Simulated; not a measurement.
## Energy ranking of Tl3B2As3 structures

Level of theory: DFT PBE, scalar-relativistic, plane waves, PAW. Settings: cutoff 420 eV, Γ-centred meshes spaced at most about 0.3 Å⁻¹, and about 0.25 Å⁻¹ or finer for metals (2π included), Gaussian smearing. No spin polarisation.

Formation energies are uncorrected and refer to the elements' standard structures at the same level.

Temperature and zero-point effects are left out. Larger cells and other orderings weren't all tried, so the list isn't exhaustive. These runs have no spin–orbit coupling, which can matter for Tl. The reference form of As is held partly by dispersion forces, which this level lacks.

Invented guesses were relaxed alike, and ends that match in structure were merged. ΔE counts from the first row. Coordination counts As atoms around B and Tl (those within 1.25 times the shortest such distance or 1.15 times the sum of covalent radii; a plus sign parts nearer from farther groups; the shortest distance is added where it is long for a bond; a slash parts the counts of unlike sites).

```
#                                        reached from  type and space group  atoms  Å³/atom                         coordination  ΔE (meV/atom)  gap on mesh (eV)
1  a relaxed cell, shaken at random and relaxed again        P31m (No. 157)      8     24.9               Tl 3/6 from 3.5 Å, B 3              0              0.00
2                                         random cell        P6mm (No. 183)      8     27.5  Tl 3+3 from 3.2 Å/6 from 3.3 Å, B 3            213              0.00
3                                 Nb3V3Ge2 type (R32)         R32 (No. 155)      8     29.0                            Tl 4, B 3            233              0.00
4                               Rb3Sb2Au3 type (R-3m)        R-3m (No. 166)      8     25.1    Tl 6 from 3.2 Å/9 from 3.8 Å, B 3            323              0.00
```

The lowest: Space group P31m (No. 157), trigonal, a = 6.227 Å, c = 5.930 Å. Tl on a site of symmetry 3 has 2 B at 2.93–3.00 Å, 3 As at 3.45 Å, 6 Tl at 3.60–3.79 Å and 3 As at 3.74 Å; Tl on a site of symmetry 3m is surrounded by 3 As at 2.91 Å and 6 Tl at 3.79 Å; B is surrounded by 3 As at 2.04 Å and 2 Tl at 2.93–3.00 Å; As is surrounded by 2 B at 2.04 Å, 1 Tl at 2.91 Å, 2 Tl at 3.45 Å, 4 As at 3.52 Å, 2 Tl at 3.74 Å and 2 As at 3.75 Å. Its energy over the elements is +0.26 eV/atom. It can't be a ground state, since the elements alone are lower. An observed structure of this formula, if there is one, may be missing.

```
Tl B As
1.0
     6.22730    0.00000    0.00000
    -3.11365    5.39300    0.00000
     0.00000    0.00000    5.93049
Tl B As
3 2 3
Cartesian
  3.1137 1.7977 1.5028
  0.0000 3.5953 1.5028
  0.0000 0.0000 0.3086
  3.1137 1.7977 4.4300
  0.0000 3.5953 4.4300
  2.1665 0.0000 4.2965
  2.0304 3.5167 4.2965
  -1.0833 1.8763 4.2965
```

The second: Space group P6mm (No. 183), hexagonal, a = 6.565 Å, c = 5.904 Å. Tl on a site of symmetry 3m has 1 B at 2.51 Å, 3 As at 3.17 Å, 1 B at 3.39 Å, 3 Tl at 3.79 Å and 3 As at 3.86 Å; Tl on a site of symmetry 6mm is surrounded by 6 As at 3.30 Å and 6 B at 3.83 Å; B is surrounded by 3 As at 2.08 Å, 1 Tl at 2.51 Å, 1 Tl at 3.39 Å, 3 B at 3.79 Å and 3 Tl at 3.83 Å; As is surrounded by 2 B at 2.08 Å, 4 Tl at 3.17–3.30 Å and 4 As at 3.28 Å. The shortest distance is 2.04 Å (B–As) in the first and 2.08 Å (B–As) in the second. Cells relaxed within their symmetry can be saddle points. Some candidate types were left out of the draw beforehand, so a known form may be missing.
